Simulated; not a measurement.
The calculation used DFT PBE, scalar-relativistic, plane waves, PAW. Cutoff 420 eV, Γ-centred meshes of about 0.25 Å⁻¹ or finer for metals and 0.3 Å⁻¹ for insulators (2π included), Gaussian smearing. No spin polarisation.

Temperature and zero-point effects are left out.

Two forms of Zn₂CdSe₃ were relaxed alike.

A. Space group Cc (No. 9), monoclinic, a = 7.199 Å, b = 12.506 Å, c = 7.182 Å, β = 109.2°. Zn on its first site is surrounded by 4 Se at 2.48–2.50 Å; Zn on its second site has 4 Se at 2.48–2.51 Å; around Cd lie 4 Se at 2.66–2.67 Å; Se on its first site has 2 Zn at 2.48 Å and 2 Cd at 2.66–2.67 Å; Se on its second site has 3 Zn at 2.49–2.50 Å and 1 Cd at 2.67 Å; 1 more site not described.

B. Space group Imm2 (No. 44), orthorhombic, a = 4.145 Å, b = 12.481 Å, c = 5.902 Å. Zn has 4 Se at 2.48–2.50 Å; around Cd lie 4 Se at 2.66–2.68 Å; around Se on a site of symmetry m lie 3 Zn at 2.48–2.50 Å and 1 Cd at 2.68 Å; around Se on a site of symmetry mm2 lie 2 Zn at 2.48 Å and 2 Cd at 2.66 Å.

Task: Which form is favoured at zero pressure, and by what margin per atom?

Result: They are level within the accuracy (under 1 meV/atom apart). A has Zn and Cd ordered on zinc blende sites, space group Cc (No. 9), 25.4 Å³/atom and a gap of 0.87 eV on its mesh; B has Zn and Cd ordered on zinc blende sites, space group Imm2 (No. 44), 25.4 Å³/atom and a gap of 0.83 eV. Both come from trial cells of a structure search.

Kohn–Sham gaps at this level usually fall short of measured ones. With atoms moved at random, A came back. B had no clear such test and can be a saddle point.

Run times: of two of the runs behind this (PBE cell relaxation; inputs of 6 to 12 atoms), the shorter took 9.2 min of wall time and the longer 19 min, on one thread of Intel Xeon at 2.5 GHz (Skylake/Cascade Lake). Launch command: `dft run input.yaml --threads 1 --pin off --max-ram 2560MiB --backend cpu --events-out ev --progress --plain --runs-dir out`. The hosts were shared, so the times are rough. The program was a development build.
